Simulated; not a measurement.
SnCl2 as a single layer and stacked, in the program: the sheet was relaxed with r2SCAN, the bulk with r2SCAN+rVV10. The cells were built from prototypes, so some may not be known phases; spin polarisation is off.

- 2H monolayer: the sheet's in-plane cell has a = 4.038 Å, b = 4.038 Å (γ = 120.0°), and its outermost atoms lie 3.40 Å apart along the normal. Around Sn lie 6 Cl at 2.88 Å; around Cl lie 3 Sn at 2.88 Å.
- 3R-MoS2 type: it is trigonal, R3m (No. 160); conventional cell a = 4.008 Å, c = 18.732 Å, 28.95 Å³ an atom. Sn is surrounded by 6 Cl at 2.87 Å; Cl is surrounded by 3 Sn at 2.87 Å.

Bulk gaps (eV; d direct, i indirect): 3R-MoS2 type: PBE 2.48 i (Γ–S₀ (0.60) → L), r2SCAN 2.69 i (Γ–S₀ (0.60) → L), HSE06 3.23 i (Γ–S₀ (0.60) → L), PBE0 3.93 i (Γ–S₀ (0.60) → L).

Q: What happens to the gap in the single layer?

A: PBE 2.75 i (K → M), r2SCAN 2.96 i (K → M), HSE06 3.51 i (K → M), PBE0 4.22 i (K → M) eV. With PBE that is +0.27 eV against 3R-MoS2 type. With r2SCAN that is +0.27 eV against 3R-MoS2 type. With HSE06 that is +0.28 eV against 3R-MoS2 type. With PBE0 that is +0.29 eV against 3R-MoS2 type.

Q: How does the in-plane lattice length compare?

A: 4.038 Å in the sheet, 4.008 Å in 3R-MoS2 type (the functionals differ).

No spin-orbit coupling is included; it can move band edges with weight on the heavy atoms by tenths of an eV.

Where an edge lies off the special points, it is a point of the mesh or the k point where a search put PBE's edge or least direct gap, reused for the other functionals, whose own edges may lie a little apart; PBE's own value is read along its path and can be a few hundredths of an eV high.

The meshes of the hybrids are coarse, so their gaps aren't converged to the digits shown.

Cost: 13 timed runs behind this (inputs of 3 atoms) took 8.3 s to 7 min of wall time each (median 28 s), on 2 threads of AMD EPYC 7R13 (Zen 3), where recorded, plus one NVIDIA H100 GPU for 4 of the runs. Of these: PBE band structure (2 runs), 8.3 to 11 s each on 2 threads; HSE06 single point (2 runs), 44 s to 7 min each on 2 threads, plus one NVIDIA H100 GPU for one of the runs. The times give a sense of scale, and aren't a controlled comparison. Some hosts were shared with other jobs. The program was a development build.
